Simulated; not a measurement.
Level of theory: DFT PBE, scalar-relativistic, plane waves, PAW. Settings: cutoff 420 eV, Γ-centred meshes spaced at most about 0.3 Å⁻¹ (2π included), Gaussian smearing. No spin polarisation.

These are static total energies at zero pressure.

Two forms of PdPt3Se8 were relaxed alike.

A.

```yaml
crystal:
  lattice:
    - [3.75156, 0.00000, 0.00000]
    - [-1.87578, 3.24895, 0.00000]
    - [0.00000, 0.00000, 25.00145]
  atoms:
    - { symbol: Pd, position: [0.00000, 0.00000, 0.00000] }
    - { symbol: Pt, position: [0.00000, 0.00000, 0.24461] }
    - { symbol: Pt, position: [0.00000, 0.00000, 0.50000] }
    - { symbol: Pt, position: [0.00000, 0.00000, 0.75538] }
    - { symbol: Se, position: [0.33333, 0.66667, 0.05209] }
    - { symbol: Se, position: [0.33333, 0.66667, 0.29693] }
    - { symbol: Se, position: [0.33333, 0.66667, 0.55227] }
    - { symbol: Se, position: [0.33333, 0.66667, 0.80763] }
    - { symbol: Se, position: [0.66667, 0.33333, 0.19237] }
    - { symbol: Se, position: [0.66667, 0.33333, 0.44773] }
    - { symbol: Se, position: [0.66667, 0.33333, 0.70307] }
    - { symbol: Se, position: [0.66667, 0.33333, 0.94791] }
```

B.

```yaml
crystal:
  lattice:
    - [7.50099, 0.00000, 0.00000]
    - [-3.75050, 6.49605, 0.00000]
    - [0.00000, 0.00000, 6.28236]
  atoms:
    - { symbol: Pd, position: [0.00000, 0.00000, 0.00000] }
    - { symbol: Pt, position: [0.00000, 0.50000, 0.00000] }
    - { symbol: Pt, position: [0.50000, 0.50000, 0.00000] }
    - { symbol: Pt, position: [0.50000, 0.00000, 0.00000] }
    - { symbol: Se, position: [0.33333, 0.66667, 0.79170] }
    - { symbol: Se, position: [0.33421, 0.16710, 0.79210] }
    - { symbol: Se, position: [0.83290, 0.66579, 0.79210] }
    - { symbol: Se, position: [0.83290, 0.16710, 0.79210] }
    - { symbol: Se, position: [0.16710, 0.83290, 0.20790] }
    - { symbol: Se, position: [0.16710, 0.33421, 0.20790] }
    - { symbol: Se, position: [0.66579, 0.83290, 0.20790] }
    - { symbol: Se, position: [0.66667, 0.33333, 0.20830] }
```

Question: Which arrangement of the elements on these sites is preferred, and by what margin?

Answer: They are level within the accuracy (under 1 meV/atom apart). The two share one framework of sites and differ in which element sits where. A has Pd and Pt ordered on cadmium iodide sites, space group P-3m1 (No. 164), 25.4 Å³/atom and a gap of 0.42 eV on its mesh; B has Pd and Pt ordered on cadmium iodide sites, space group P-3m1 (No. 164), 25.5 Å³/atom and a gap of 0.48 eV. Counting Se atoms around Pd and Pt (those within 1.25 times the shortest such distance or 1.15 times the sum of covalent radii, 1.27 where that leaves under three), A and B both have Pd 6, Pt 6. Both come from invented guesses. Shaken at random and relaxed again, A came back. Shaken at random and relaxed again, B came back.

Weakly bound directions are ill-defined at this level, which has no dispersion term (P-3m1 at 25.4 Å³/atom, P-3m1 at 25.5 Å³/atom), and this can change margins and order among such cells. These runs have no spin–orbit coupling, which can matter for Pt. Kohn–Sham gaps at this level usually fall short of measured ones.
